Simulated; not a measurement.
Theory: DFT PBE, scalar-relativistic, plane waves, PAW. All cells share a 420 eV cutoff and Γ-centred k meshes spaced at most about 0.3 Å⁻¹ (about 0.25 or finer for metals, 2π included). No spin polarisation.

All energies are static (0 K, no zero-point motion).

Question: Order these relaxed structures of Sn2Ge3 by energy, lowest first, with the energy over the lowest of them.
A.

```cif
data_structure
_symmetry_space_group_name_H-M 'P4mm'
_symmetry_Int_Tables_number 99
_cell_length_a 4.2314
_cell_length_b 4.2314
_cell_length_c 7.1712
_cell_angle_alpha 90.000
_cell_angle_beta 90.000
_cell_angle_gamma 90.000
_cell_volume 128.40
loop_
_atom_site_label
_atom_site_type_symbol
_atom_site_symmetry_multiplicity
_atom_site_Wyckoff_symbol
_atom_site_fract_x
_atom_site_fract_y
_atom_site_fract_z
_atom_site_occupancy
Sn1 Sn 2 c 0.00000 0.50000 0.58607 1
Ge1 Ge 2 c 0.00000 0.50000 0.98383 1
Ge2 Ge 1 a 0.00000 0.00000 0.21941 1
```

B.

```cif
data_structure
_symmetry_space_group_name_H-M 'P6_3/mmc'
_symmetry_Int_Tables_number 194
_cell_length_a 4.0056
_cell_length_b 4.0056
_cell_length_c 17.7777
_cell_angle_alpha 90.000
_cell_angle_beta 90.000
_cell_angle_gamma 120.000
_cell_volume 247.02
loop_
_atom_site_label
_atom_site_type_symbol
_atom_site_symmetry_multiplicity
_atom_site_Wyckoff_symbol
_atom_site_fract_x
_atom_site_fract_y
_atom_site_fract_z
_atom_site_occupancy
Sn1 Sn 4 f 0.33333 0.66667 0.34801 1
Ge1 Ge 4 f 0.33333 0.66667 0.53532 1
Ge2 Ge 2 d 0.33333 0.66667 0.75000 1
```

Answer: B (0 meV/atom), A (41 meV/atom). Forms: B P6_3/mmc; A P4mm. Counting Ge atoms around Sn (those within 1.25 times the shortest such distance or 1.15 times the sum of covalent radii; a plus sign parts nearer from farther groups): B has Sn 7; A has Sn 1+2. Both come from invented guesses. The lowest form computed isn't among them: it has the tetradymite type, space group R-3m (No. 166), 23.7 Å³/atom and lies 46 meV/atom below the best shown. Even the lowest of the cells shown lies +0.21 eV/atom against the elements.

Cells relaxed within their symmetry can be saddle points. Some structure types and database cells were kept out of the candidates from the start, so a known form may be missing.
